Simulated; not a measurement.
## Be5Pd: relaxation

Run with:

```bash
dft run input.yaml --threads 2 --pin off --max-ram 2560MiB --backend cpu --events-out ev --progress --plain --runs-dir out
```

Input:

```yaml
crystal:
  lattice:
    - [0.0, 2.96491367, 2.96491367]
    - [2.96491367, 0.0, 2.96491367]
    - [2.96491367, 2.96491367, 0.0]
  atoms:
    - { symbol: Be, position: [0.625, 0.625, 0.625] }
    - { symbol: Be, position: [0.125, 0.625, 0.625] }
    - { symbol: Be, position: [0.625, 0.625, 0.125] }
    - { symbol: Be, position: [0.625, 0.125, 0.625] }
    - { symbol: Pd, position: [0.0, 0.0, 0.0] }
    - { symbol: Be, position: [0.25, 0.25, 0.25] }
  symmetry: { tolerance: 0.0003 }
kpoints:
  mp_grid: { grid: [8, 8, 8], shift: [0, 0, 0] }
magnetization:
  spin_polarized: false
scf:
  occupations: { method: cold, width: 0.0478 }
  lower_state_search: "off"
hamiltonian:
  pseudopotentials: { kind: paw }
  xc: pbe
basis:
  ecutwfc: 420
  fft_grid_basis: typed
relax:
  max_steps: 80
  cell: { p_target: 0.0 }
  f_tol: 0.03
output:
  forces: true
  stress: true
  eigenvalues: true
  bader: true
  populations: true
  elf: true
  write_potential: true
  volumetric_format: npy
  dos:
    e_range: [-12, 8]
    de: 0.05
    projected: { site_lists: { Be: [Be], Pd: [Pd] } }
  write_density: true
checkpoint:
  read: saved_state
```

Origin of the cell: a known structure type with other elements, at an estimated volume, so it need not be a known compound.

The saved state is a converged single point of the same cell.

Steps («new basis» is an SCF on plane waves selected anew at the same cell):

```json
{"step": "1", "ΔF (meV/atom)": "0.0", "max force component (eV/Å)": "0.053", "P (GPa)": "4.48", "volume (Å³)": "52.13", "SCF iterations": "5", "step was": "accepted"}
{"step": "2", "ΔF (meV/atom)": "-3.2", "max force component (eV/Å)": "0.022", "P (GPa)": "1.20", "volume (Å³)": "53.21", "SCF iterations": "5", "step was": "accepted"}
{"step": "3", "ΔF (meV/atom)": "-3.4", "max force component (eV/Å)": "0.003", "P (GPa)": "0.04", "volume (Å³)": "53.62", "SCF iterations": "6", "step was": "accepted"}
{"step": "4", "ΔF (meV/atom)": "-3.5", "max force component (eV/Å)": "0.003", "P (GPa)": "0.05", "volume (Å³)": "53.62", "SCF iterations": "5", "step was": "new basis"}
```

Step 1, with forces in eV/Å:

```xyz
6
Lattice="0.000 2.965 2.965 2.965 0.000 2.965 2.965 2.965 0.000" Properties=species:S:1:pos:R:3:forces:R:3 pbc="T T T" step=1
Be    3.706    3.706    3.706   -0.053   -0.053   -0.053
Be    3.706    2.224    2.224   -0.053    0.053    0.053
Be    2.224    2.224    3.706    0.053    0.053   -0.053
Be    2.224    3.706    2.224    0.053   -0.053    0.053
Pd    0.000    0.000    0.000    0.000    0.000    0.000
Be    1.482    1.482    1.482    0.000    0.000    0.000
```

Step 2, with forces in eV/Å:

```xyz
6
Lattice="0.000 2.985 2.985 2.985 0.000 2.985 2.985 2.985 0.000" Properties=species:S:1:pos:R:3:forces:R:3 pbc="T T T" step=2
Be    3.731    3.731    3.731   -0.022   -0.022   -0.022
Be    3.731    2.240    2.240   -0.022    0.022    0.022
Be    2.240    2.240    3.731    0.022    0.022   -0.022
Be    2.240    3.731    2.240    0.022   -0.022    0.022
Pd    0.000    0.000    0.000    0.000    0.000    0.000
Be    1.493    1.493    1.493    0.000    0.000    0.000
```

Step 4, with forces in eV/Å:

```xyz
6
Lattice="0.000 2.993 2.993 2.993 0.000 2.993 2.993 2.993 0.000" Properties=species:S:1:pos:R:3:forces:R:3 pbc="T T T" step=4
Be    3.739    3.739    3.739   -0.003   -0.003   -0.003
Be    3.739    2.246    2.246   -0.003    0.003    0.003
Be    2.246    2.246    3.739    0.003    0.003   -0.003
Be    2.246    3.739    2.246    0.003   -0.003    0.003
Pd    0.000    0.000    0.000    0.000    0.000    0.000
Be    1.496    1.496    1.496    0.000    0.000    0.000
```

| Quantity | Value |
| --- | --- |
| Free energy lowered by | 3.5 meV/atom |
| Volume change | 2.86 % |
| Final pressure | 0.05 GPa |
| Relaxation steps listed | 4 |

Caveats: the relaxation held the start's symmetry, so the end may be a saddle point.

Time: 84 s on 2 threads of Arm Neoverse N1, on a shared host, peak memory 0.36 GiB, from a saved density.
